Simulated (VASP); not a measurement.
# HfSiO4 (I4_1/amd) in VASP: single point with PBE

Aim: the single point of HfSiO4 with PBE.

All numbers are computed with VASP 6.6.1; they aren't measurements. Logs are shortened: lines on timing, memory, paths and dates and some standing lists are left out, and cuts for length are marked.

**1. The structure**

The structure is tetragonal, space group I4_1/amd (No. 141). Conventional cell: a = 6.621 Å, b = 6.621 Å, c = 6.006 Å, α = 90.00°, β = 90.00°, γ = 90.00°. Hf (site symmetry -4m2) is surrounded by 8 O at 2.13 to 2.27 Å. Si (site symmetry -4m2) is surrounded by 4 O at 1.64 Å. O (site symmetry m) has 1 Si at 1.64 Å as nearest neighbours.

The cell was built by a generator and needn't be a form met in nature.

**2. Single point, PBE**

INCAR reads:

```
SYSTEM = HfSiO4
PREC = Normal
ENCUT = 520
EDIFF = 1E-5
ISMEAR = 0
SIGMA = 0.05
LREAL = Auto
LASPH = .True.
NELM = 80
ALGO = Fast
ISIF = 2
LWAVE = .False.
LCHARG = .False.
GGA = PE
```

KPOINTS reads:

```
regular mesh
0
Gamma
  4 4 4
  0 0 0
```

POSCAR reads:

```
HfSiO4
1.0
   -3.3104500000      3.3104500000      3.0029000000
    3.3104500000     -3.3104500000      3.0029000000
    3.3104500000      3.3104500000     -3.0029000000
Hf Si O
2 2 8
Direct
    0.0000000000      0.0000000000      0.0000000000
    0.7500000000      0.2500000000      0.5000000000
    0.5000000000      0.5000000000      0.0000000000
    0.2500000000      0.7500000000      0.5000000000
    0.1336540000      0.3184000000      0.8152540000
    0.5031460000      0.3184000000      0.1847460000
    0.2468540000      0.9316000000      0.3152540000
    0.6163460000      0.9316000000      0.6847460000
    0.6816000000      0.8663460000      0.1847460000
    0.6816000000      0.4968540000      0.8152540000
    0.0684000000      0.3836540000      0.3152540000
    0.0684000000      0.7531460000      0.6847460000
```

Potentials or basis: VASP PAW PBE potentials, release 64 (Hf_pv, Si, O).

Command:

```
cat potpaw_PBE.64/Hf_pv/POTCAR potpaw_PBE.64/Si/POTCAR potpaw_PBE.64/O/POTCAR > POTCAR
mpirun -np 1 vasp_std > vasp.out
```

OUTCAR:

```text
SYSTEM = HfSiO4
   PREC = Normal
   ENCUT = 520
   EDIFF = 1E-5
   ISMEAR = 0
   LREAL = Auto
   LASPH = .True.
   NELM = 80
   ISIF = 2
   GGA = PE

 ion  position               nearest neighbor table
   1  0.000  0.000  0.000-   7 2.13  12 2.13  11 2.13   8 2.13   5 2.27   9 2.27   6 2.27  10 2.27
                             3 3.00   3 3.00   2 3.64   2 3.64   2 3.64   2 3.64
   2  0.750  0.250  0.500-   6 2.13  10 2.13   9 2.13   5 2.13   8 2.27  11 2.27  12 2.27   7 2.27
                             4 3.00   4 3.00   1 3.64   1 3.64   1 3.64   1 3.64
   3  0.500  0.500  0.000-   5 1.64   9 1.64   6 1.64  10 1.64   1 3.00   1 3.00
   4  0.250  0.750  0.500-   8 1.64  11 1.64   7 1.64  12 1.64   2 3.00   2 3.00
   5  0.134  0.318  0.815-   3 1.64   2 2.13   1 2.27
   6  0.503  0.318  0.185-   3 1.64   2 2.13   1 2.27
   7  0.247  0.932  0.315-   4 1.64   1 2.13   2 2.27
   8  0.616  0.932  0.685-   4 1.64   1 2.13   2 2.27
   9  0.682  0.866  0.185-   3 1.64   2 2.13   1 2.27
  10  0.682  0.497  0.815-   3 1.64   2 2.13   1 2.27
  11  0.068  0.384  0.315-   4 1.64   1 2.13   2 2.27
  12  0.068  0.753  0.685-   4 1.64   1 2.13   2 2.27

  LATTYP: Found a body centered tetragonal cell.
 ALAT       =     6.6209000000
 C/A-ratio  =     0.9070972224

  Lattice vectors:

 A1 = (  -3.3104500000,   3.3104500000,   3.0029000000)
 A2 = (   3.3104500000,  -3.3104500000,   3.0029000000)
 A3 = (   3.3104500000,   3.3104500000,  -3.0029000000)

Analysis of symmetry for initial positions (statically):
=====================================================================
 Subroutine PRICEL returns:
 Original cell was already a primitive cell.

 Routine SETGRP: Setting up the symmetry group for a
 body centered tetragonal supercell.

 Subroutine GETGRP returns: Found 16 space group operations
 (whereof  8 operations were pure point group operations)
 out of a pool of 16 trial point group operations.

The static configuration has the point symmetry D_2d.
 The point group associated with its full space group is D_4h.

Analysis of symmetry for dynamics (positions and initial velocities):
=====================================================================
 Subroutine PRICEL returns:
 Original cell was already a primitive cell.

 Routine SETGRP: Setting up the symmetry group for a
 body centered tetragonal supercell.

 Subroutine GETGRP returns: Found 16 space group operations
 (whereof  8 operations were pure point group operations)
 out of a pool of 16 trial point group operations.

The dynamic configuration has the point symmetry D_2d.
 The point group associated with its full space group is D_4h.

 Subroutine INISYM returns: Found 16 space group operations
 (whereof  8 operations are pure point group operations),
 and found     1 'primitive' translations

----------------------------------------------------------------------------------------

                                     Primitive cell

  volume of cell :     131.6361

  direct lattice vectors                    reciprocal lattice vectors
    -3.310450000  3.310450000  3.002900000     0.000000000  0.151036868  0.166505711
     3.310450000 -3.310450000  3.002900000     0.151036868  0.000000000  0.166505711
     3.310450000  3.310450000 -3.002900000     0.151036868  0.151036868  0.000000000

  length of vectors
     5.561975082  5.561975082  5.561975082     0.224802774  0.224802774  0.213598387

  position of ions in fractional coordinates (direct lattice)
     0.000000000  0.000000000  0.000000000
     0.750000000  0.250000000  0.500000000
     0.500000000  0.500000000  0.000000000
     0.250000000  0.750000000  0.500000000
     0.133654000  0.318400000  0.815254000
     0.503146000  0.318400000  0.184746000
     0.246854000  0.931600000  0.315254000
     0.616346000  0.931600000  0.684746000
     0.681600000  0.866346000  0.184746000
     0.681600000  0.496854000  0.815254000
     0.068400000  0.383654000  0.315254000
     0.068400000  0.753146000  0.684746000

  ion indices of the primitive-cell ions
   primitive index   ion index
                 1           1
                 2           2
                 3           3
                 4           4
                 5           5
                 6           6
                 7           7
                 8           8
                 9           9
                10          10
                11          11
                12          12

----------------------------------------------------------------------------------------

 KPOINTS: regular mesh

Automatic generation of k-mesh.
 Grid dimensions read from file:
 generate k-points for:    4    4    4

 Generating k-lattice:

  Cartesian coordinates                     Fractional coordinates (reciprocal lattice)
     0.000000000  0.037759217  0.041626428     0.250000000  0.000000000  0.000000000
     0.037759217  0.000000000  0.041626428     0.000000000  0.250000000  0.000000000
     0.037759217  0.037759217  0.000000000     0.000000000  0.000000000  0.250000000

  Length of vectors
     0.056200694  0.056200694  0.053399597

  Shift w.r.t. Gamma in fractional coordinates (k-lattice)
     0.000000000  0.000000000  0.000000000

 Subroutine IBZKPT returns following result:
 ===========================================

 Found     13 irreducible k-points:

 Following reciprocal coordinates:
            Coordinates               Weight
  0.000000  0.000000  0.000000      1.000000
  0.250000  0.000000  0.000000      8.000000
  0.500000  0.000000  0.000000      4.000000
  0.250000  0.250000  0.000000      8.000000
  0.500000  0.250000  0.000000     16.000000
 -0.250000  0.250000  0.000000      4.000000
  0.500000  0.500000  0.000000      2.000000
  0.250000  0.250000  0.250000      2.000000
 -0.250000  0.250000  0.250000      4.000000
  0.500000  0.500000  0.250000      4.000000
 -0.250000  0.500000  0.250000      8.000000
 -0.250000 -0.250000  0.250000      2.000000
  0.500000  0.500000  0.500000      1.000000
   k-points           NKPTS =     13   k-points in BZ     NKDIM =     13   number of bands    NBANDS=     45
   number of dos      NEDOS =    301   number of ions     NIONS =     12
   total plane-waves  NPLWV =  32768
   dimension x,y,z NGX =    32 NGY =   32 NGZ =   32
   dimension x,y,z NGXF=    64 NGYF=   64 NGZF=   64
   ions per type =               2   2   8
   NGX,Y,Z   is equivalent  to a cutoff of   9.56,  9.56,  9.56 a.u.
   NGXF,Y,Z  is equivalent  to a cutoff of  19.13, 19.13, 19.13 a.u.
 SYSTEM =  HfSiO4
   PREC   = normal    normal or accurate (medium, high low for compatibility)
   ISTART =      0    job   : 0-new  1-cont  2-samecut
   ICHARG =      2    charge: 1-file 2-atom 10-const
   ISPIN  =      1    spin polarized calculation?
   LNONCOLLINEAR =      F non collinear calculations
   LSORBIT =      F    spin-orbit coupling
   LASPH  =      T    aspherical Exc in radial PAW
   ENCUT  =  520.0 eV  38.22 Ry    6.18 a.u.  10.34 10.34 10.34*2*pi/ulx,y,z
   NELM   =     80;   NELMIN=  2; NELMDL= -5     # of ELM steps
   EDIFF  = 0.1E-04   stopping-criterion for ELM
   LREAL  =      T    real-space projection
   EDIFFG = 0.1E-03   stopping-criterion for IOM
   NSW    =      0    number of steps for IOM
   IBRION =     -1    ionic relax: 0-MD 1-quasi-New 2-CG
   NFREE  =      0    steps in history (QN), initial steepest desc. (CG)
   ISIF   =      2    stress and relaxation
   ISYM   =      2    0-nonsym 1-usesym 2-fastsym
   POTIM  = 0.5000    time-step for ionic-motion
   TEBEG  =    0.0;   TEEND  =   0.0 temperature during run
   PSTRESS=    0.0 pullay stress
   NELECT =      76.0000    total number of electrons
   NUPDOWN=      -1.0000    fix difference up-down
   EMIN   =  10.00;   EMAX   =-10.00  energy-range for DOS
   EFERMI =   0.00;   METHOD = LEGACY
   ISMEAR =     0;   SIGMA  =   0.05  broadening in eV -4-tet -1-fermi 0-gaus
   EFERMI_NEDOS =   21; number of points for ismear=-14 and -15
   IALGO  =     68    algorithm
   IMIX   =      4    mixing-type and parameters
     AMIX     =   0.40;   BMIX     =  1.00
     AMIX_MAG =   1.60;   BMIX_MAG =  1.00
  volume/ion in A,a.u.               =      10.97        74.03
  Fermi-wavevector in a.u.,A,eV,Ry     =   1.363184  2.576044 25.283296  1.858270
  Thomas-Fermi vector in A             =   2.489609
   LORBIT       =      0    0 simple, 1 ext, 2 COOP (PROOUT), +10 PAW based schemes
   GGA     = PE    functional components
   LHFCALC =     F    Hartree Fock is set to
   AEXX    =    0.0000 exact exchange contribution
   IVDW    =     0    specifies the selected vdW correction
   LEPSILON=     F    determine dielectric tensor
   LRPA    =     F    only Hartree local field effects (RPA)
 non-spin polarized calculation
 RMM-DIIS sequential band-by-band and
 Gauss-broadening in eV      SIGMA  =   0.05
  energy-cutoff  :      520.00
  volume of cell :      131.64
 maximum number of plane-waves:      3579
   NGX = 21   NGY = 21   NGZ = 21

 number of electron      75.9999909 magnetization

 Free energy of the ion-electron system (eV)
  ---------------------------------------------------
  ext. energy  EPLUGINS =         0.00000000
  ---------------------------------------------------
  free energy    TOTEN  =      -108.66958059 eV

  energy without entropy =     -108.66958059  energy(sigma->0) =     -108.66958059

 E-fermi :   3.4434     XC(G=0): -10.9861

 val. band max:        3.1288806343   @ k =   0.0000   0.0000   0.0000
 cond. band min:       8.4694289397   @ k =   0.2500   0.2500   0.2500
 fundamental gap:      5.3405483054
 Fermi energy:         3.4433655352

 k-point     1 :       0.0000    0.0000    0.0000
  band No.  band energies     occupation
      1     -26.2671      2.00000
      2     -26.2671      2.00000
      3     -26.2015      2.00000
      4     -26.1917      2.00000
      5     -26.1034      2.00000
      6     -26.1034      2.00000
[... 37 lines left out ...]
     44      10.2671      0.00000
     45      10.3731      0.00000

 k-point     2 :       0.2500    0.0000    0.0000
  band No.  band energies     occupation
      1     -26.2699      2.00000
      2     -26.2642      2.00000
      3     -26.2100      2.00000
      4     -26.1816      2.00000
      5     -26.1122      2.00000
      6     -26.1008      2.00000
[... 37 lines left out ...]
     44      10.2260      0.00000
     45      10.4329      0.00000

 k-point     3 :       0.5000    0.0000    0.0000
  band No.  band energies     occupation
      1     -26.2728      2.00000
      2     -26.2502      2.00000
      3     -26.2395      2.00000
      4     -26.1452      2.00000
      5     -26.1374      2.00000
      6     -26.0984      2.00000
[... 37 lines left out ...]
     44      10.3466      0.00000
     45      11.1678      0.00000

 k-point     4 :       0.2500    0.2500    0.0000
  band No.  band energies     occupation
      1     -26.2791      2.00000
      2     -26.2553      2.00000
      3     -26.2132      2.00000
      4     -26.1772      2.00000
      5     -26.1191      2.00000
      6     -26.0997      2.00000
[... 373 lines left out ...]
     44      10.0774      0.00000
     45      10.4823      0.00000

 k-point    12 :      -0.2500   -0.2500    0.2500
  band No.  band energies     occupation
      1     -26.2729      2.00000
      2     -26.2729      2.00000
      3     -26.2049      2.00000
      4     -26.1946      2.00000
      5     -26.0982      2.00000
      6     -26.0982      2.00000
[... 37 lines left out ...]
     44      10.2196      0.00000
     45      10.8124      0.00000

 k-point    13 :       0.5000    0.5000    0.5000
  band No.  band energies     occupation
      1     -26.2793      2.00000
      2     -26.2793      2.00000
      3     -26.1977      2.00000
      4     -26.1977      2.00000
      5     -26.0928      2.00000
      6     -26.0928      2.00000
[... 37 lines left out ...]
     44      10.3316      0.00000
     45      10.4000      0.00000

------------------------ aborting loop because EDIFF is reached ----------------------------------------

  FORCE on cell =-STRESS in cart. coord.  units (eV):
  Direction    XX          YY          ZZ          XY          YZ          ZX
  --------------------------------------------------------------------------------------
  -------------------------------------------------------------------------------------
  Total        0.0327799      0.0327799      0.1422995      0.0000000      0.0000000      0.0000000
  in kB        0.3989729      0.3989729      1.7319648      0.0000000      0.0000000      0.0000000
  external PRESSURE =       0.8433036 kB  Pullay stress =       0.0000000 kB

 VOLUME and BASIS-vectors are now :
 -----------------------------------------------------------------------------
  energy-cutoff  :      520.00
  volume of cell :      131.64
      direct lattice vectors                 reciprocal lattice vectors
    -3.310450000  3.310450000  3.002900000     0.000000000  0.151036868  0.166505711
     3.310450000 -3.310450000  3.002900000     0.151036868  0.000000000  0.166505711
     3.310450000  3.310450000 -3.002900000     0.151036868  0.151036868  0.000000000

 POSITION                                       TOTAL-FORCE (eV/Angst)
 -----------------------------------------------------------------------------------
      0.00000      0.00000      0.00000        -0.000000      0.000000      0.000000
     -0.00000      3.31045      1.50145        -0.000000     -0.000000      0.000000
      0.00000      0.00000      3.00290        -0.000000     -0.000000      0.000000
      3.31045     -0.00000      1.50145        -0.000000      0.000000      0.000000
      3.31045      2.08727     -1.09065        -0.000000      0.003197     -0.000526
     -0.00000      1.22318      1.91225        -0.000000     -0.003197     -0.000526
      3.31045     -1.22318      2.59210        -0.000000      0.003197      0.000526
      3.31045      1.22318      2.59210        -0.000000     -0.003197      0.000526
      1.22318     -0.00000      4.09355        -0.003197      0.000000      0.000526
      2.08727      3.31045      1.09065         0.003197      0.000000      0.000526
      2.08727      0.00000      0.41080         0.003197     -0.000000     -0.000526
      4.53363     -0.00000      0.41080        -0.003197     -0.000000     -0.000526
 -----------------------------------------------------------------------------------
    total drift:                               -0.000000     -0.000000      0.000000

  FREE ENERGIE OF THE ION-ELECTRON SYSTEM (eV)
  ---------------------------------------------------
  free  energy   TOTEN  =      -108.6695805853 eV

  energy  without entropy=     -108.6695805853  energy(sigma->0) =     -108.66958059
```

Wall time 47 s (1 thread of Intel Xeon Platinum 8259CL at 2.50GHz (Skylake/Cascade Lake), shared host); peak memory 0.2 GiB.

What came out:

```yaml
Free_energy: -108.6696 eV
Pressure: 0.1 GPa
Largest_force: 0.003 eV/Å
Band_gap_on_the_k_mesh: 5.34 eV, indirect (least direct gap 5.69 eV)
```

Forces on the atoms (eV/Å):
```
Hf   0.000  0.000  0.000
Hf   0.000  0.000  0.000
Si   0.000  0.000  0.000
Si   0.000  0.000  0.000
O    0.000  0.003 -0.001
O    0.000 -0.003 -0.001
O    0.000  0.003  0.001
O    0.000 -0.003  0.001
O   -0.003  0.000  0.001
O    0.003  0.000  0.001
O    0.003  0.000 -0.001
O   -0.003  0.000 -0.001
```

Caveat: spin-orbit coupling is left out, which moves the levels of the heavy elements. A k mesh can miss the band edges.
